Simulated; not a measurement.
Ni, omega (AlB2-type): geometry optimisation

Method: DFT, r2SCAN, plane waves (500 eV) with PAW, scalar-relativistic. The PAW files were generated under PBE, with cores re-solved for the functional.

k-point mesh 9×9×13, Fermi-Dirac smearing 0.1 eV, no spin polarisation. Cell and atoms relax.

Starting structure:

```cif
data_structure
_symmetry_space_group_name_H-M 'P 1'
_symmetry_Int_Tables_number 1
_cell_length_a 3.9541
_cell_length_b 3.9541
_cell_length_c 2.4238
_cell_angle_alpha 90.000
_cell_angle_beta 90.000
_cell_angle_gamma 120.000
_cell_volume 32.82
loop_
_atom_site_label
_atom_site_type_symbol
_atom_site_fract_x
_atom_site_fract_y
_atom_site_fract_z
_atom_site_occupancy
Ni1 Ni 0.00000 0.00000 0.00000 1
Ni2 Ni 0.33333 0.66667 0.50000 1
Ni3 Ni 0.66667 0.33333 0.50000 1
```

Question: The pressure at the start is -6.1 GPa. By how much does the volume change?

Answer: From 10.94 to 10.60 Å³ per atom, -3.1 %. The final cell has a = 3.939 Å, c = 2.367 Å (c/a = 0.601).

Question: How much energy does the relaxation gain?

Answer: 9.6 meV per atom.

Spin polarisation is off here; a magnetic state may lie lower.

Time and hardware: the r2SCAN relaxation behind this (3 atoms in its input) took 2 min of wall time on one thread of Intel Xeon Platinum 8259CL (Skylake/Cascade Lake). Launch command: `dft run input.yaml --threads 1 --pin off --max-ram 3584MiB --backend cpu --events-out ev --progress --plain --runs-dir out`. The host was shared, and the program was a development build.
